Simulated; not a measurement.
**FeB-type ThSi**

Computed with an electronic-structure code (plane waves, PAW, 420 eV cutoff): PBE, scalar-relativistic, no spin polarisation, 4×8×6 k-mesh, Gaussian smearing of 0.05 eV. The datasets are the program's generated set soft_2.

```
CELL_PARAMETERS angstrom
7.92393 0.00000 0.00000
0.00000 4.15733 0.00000
0.00000 0.00000 5.89965
ATOMIC_POSITIONS crystal
Th 0.82025 0.25000 0.12427
Th 0.32025 0.25000 0.37573
Th 0.17975 0.75000 0.87573
Th 0.67975 0.75000 0.62427
Si 0.96181 0.25000 0.62822
Si 0.46181 0.25000 0.87178
Si 0.03819 0.75000 0.37178
Si 0.53819 0.75000 0.12822
```

The start was a prototype's sites filled with these elements; the Crystallography Open Database holds the compound in this structure.

Cell and atoms are those of this level's equilibrium.

The cell has space group Pnma (read at 0.01 Å). In it the stress is 0.00, -0.02, 0.02, 0.00, 0.00, 0.00 GPa and the largest force component 0.002 eV/Å. Each change below starts from this cell, without further relaxation. Stress is in GPa, positive in compression, in the order xx, yy, zz, yz, xz, xy; energies are counted from the cell above and are free energies with the smearing's entropy, which match forces and stress in a metal.

What happens when atom 5 (Si) is moved by 0.12 Å along x?

The energy changes by 47.3 meV per cell, and the force on it along the shift is -0.788 eV/Å (−F/u = 6.57 eV/Å²). Stress: 0.14, -0.07, 0.04, 0.00, 0.05, 0.00.
```
atom  Fx (eV/Å)     Fy      Fz
 Th1      0.015  0.000   0.024
 Th2      0.160  0.000  -0.093
 Th3      0.233  0.000   0.159
 Th4      0.277  0.000   0.033
 Si5     -0.788  0.000  -0.130
 Si6      0.038  0.000  -0.021
 Si7      0.022  0.000   0.031
 Si8      0.043  0.000  -0.001
```
In a harmonic crystal the energy would rise by −½F·u = ½ × 6.57 × 0.12² eV = 47.3 meV, which matches.

What happens when atom 4 (Th) is moved by 0.05 Å along y?

The energy changes by 8.7 meV per cell, and the force on it along the shift is -0.350 eV/Å (−F/u = 7.01 eV/Å²). Stress: 0.03, -0.01, 0.03, 0.14, -0.01, 0.08.
```
atom  Fx (eV/Å)      Fy      Fz
 Th1      0.001   0.081   0.000
 Th2     -0.003   0.032   0.001
 Th3      0.002   0.017   0.002
 Th4     -0.002  -0.350  -0.006
 Si5      0.007   0.121  -0.006
 Si6     -0.007   0.100   0.009
 Si7      0.001  -0.012   0.004
 Si8      0.001   0.012  -0.004
```
In a harmonic crystal the energy would rise by −½F·u = ½ × 7.01 × 0.05² eV = 8.8 meV, which matches.

What stress follows from an engineering strain of 3 % in yy, atoms carried along?

-2.47, -3.89, -1.63, 0.00, 0.00, 0.00 GPa; the energy changes by 72.2 meV per cell.
```tsv
atom	Fx (eV/Å)	Fy	Fz
Th1	-0.043	0.000	0.074
Th2	-0.043	0.000	-0.074
Th3	0.043	0.000	-0.074
Th4	0.043	0.000	0.074
Si5	-0.024	0.000	0.059
Si6	-0.024	0.000	-0.059
Si7	0.024	0.000	-0.059
Si8	0.024	0.000	0.059
```
The change of the stress over the strain gives a clamped-atom stiffness of about 129 GPa for this component, a secant value that lies under the elastic constant in tension and over it in compression, by several per cent for each per cent of strain.
In a harmonic crystal the energy would rise by V(½Cε² − σ₀ε), with σ₀ the stress of the unstrained cell, = 71.3 meV, which matches.

What stress follows from an engineering strain of -1 % in zz, atoms carried along?

0.60, 0.61, 1.83, 0.00, 0.00, 0.00 GPa; the energy changes by 11.2 meV per cell.
```tsv
atom	Fx (eV/Å)	Fy	Fz
Th1	-0.045	0.000	-0.008
Th2	-0.045	0.000	0.008
Th3	0.045	0.000	0.008
Th4	0.045	0.000	-0.008
Si5	0.008	0.000	0.000
Si6	0.008	0.000	0.000
Si7	-0.008	0.000	0.000
Si8	-0.008	0.000	0.000
```
The change of the stress over the strain gives a clamped-atom stiffness of about 181 GPa for this component, a secant value that lies under the elastic constant in tension and over it in compression, by several per cent for each per cent of strain.
In a harmonic crystal the energy would rise by V(½Cε² − σ₀ε), with σ₀ the stress of the unstrained cell, = 11.3 meV, which matches.

All atoms and the cell are disturbed at random:
```
CELL_PARAMETERS angstrom
7.94134 0.01411 -0.02509
0.00740 4.15371 -0.00543
-0.01868 -0.00770 5.95145
ATOMIC_POSITIONS crystal
Th 0.82624 0.24534 0.11290
Th 0.33341 0.25499 0.38056
Th 0.18222 0.73027 0.86493
Th 0.68865 0.75453 0.61547
Si 0.96658 0.25025 0.62071
Si 0.45581 0.24931 0.87732
Si 0.02586 0.75867 0.38874
Si 0.52123 0.75665 0.13937
```
Give the energy change, the stress and the forces.

361.5 meV per cell; stress -0.30, -0.41, -0.74, 0.22, 0.18, -0.41 GPa.
| atom | Fx (eV/Å) | Fy | Fz |
| --- | --- | --- | --- |
| Th1 | -0.556 | 0.180 | 0.214 |
| Th2 | -0.996 | -0.094 | 0.055 |
| Th3 | -0.236 | 0.643 | 0.447 |
| Th4 | -0.647 | -0.163 | 0.628 |
| Si5 | -0.114 | -0.085 | -0.009 |
| Si6 | 0.561 | -0.198 | -0.097 |
| Si7 | 0.842 | -0.197 | -0.633 |
| Si8 | 1.145 | -0.087 | -0.606 |

All atoms and the cell are disturbed at random:
```xyz
8
Lattice="7.9190 -0.0404 -0.0181 -0.0212 4.1788 -0.0608 -0.0135 -0.0862 5.9434" Properties=species:S:1:pos:R:3 pbc="T T T"
Th    6.5367    1.0391    0.7192
Th    2.5211    0.9790    2.1816
Th    1.4038    3.0880    5.1174
Th    5.3523    3.0653    3.6630
Si   -0.2923    0.9577    3.7401
Si    3.6130    0.9516    5.1951
Si    8.1702    3.0380    2.1214
Si    4.2324    3.0898    0.7200
```
Give the energy change, the stress and the forces.

89.5 meV per cell; stress -0.73, -0.72, -1.20, 0.79, 0.35, 0.97 GPa.
```
atom  Fx (eV/Å)      Fy      Fz
 Th1     -0.471  -0.422  -0.180
 Th2     -0.081   0.259   0.244
 Th3     -0.041  -0.276   0.186
 Th4      0.008  -0.187   0.045
 Si5     -0.224   0.124  -0.163
 Si6      0.280   0.256  -0.226
 Si7      0.333   0.331   0.163
 Si8      0.196  -0.084  -0.069
```

These numbers lack spin–orbit coupling.

The Si atom displaced along x is held mainly by thorium: the largest reaction forces fall on Th4, Th3 and Th2, while its chain neighbour Si7 feels only 0.022 eV/Å. This follows from the FeB-type geometry, in which silicon forms zigzag chains along y, so that a shift along x runs nearly perpendicular to the Si–Si links and changes their length little. The restoring constants, 6.57 eV/Å² for Si along x and 7.01 eV/Å² for Th along y, are similar, so the large mass difference should put silicon-dominated vibrations well above thorium-dominated ones.

The chain direction is not the stiffer of the two strained axes. Even allowing for the opposite signs and unequal sizes of the strains, zz probably remains stiffer than yy, which suggests that Th–Si contacts, and not the chains alone, carry much of the elastic response. The residual forces under strain mean that internal relaxation would soften both constants. All the distortions raise the energy, as expected near a local minimum, but modulations longer than this cell remain untested.

Timing: 7 timed runs behind this (PBE single point; inputs of 8 atoms) needed 9.5 to 72 s of wall time each (median 22 s), on 4 threads of Arm Neoverse V1. Launch command: `dft run input.yaml --threads 4 --pin off --max-ram 8192MiB --backend cpu --events-out ev --progress --plain --runs-dir out`. The hosts were shared with other jobs. The program was a development build.
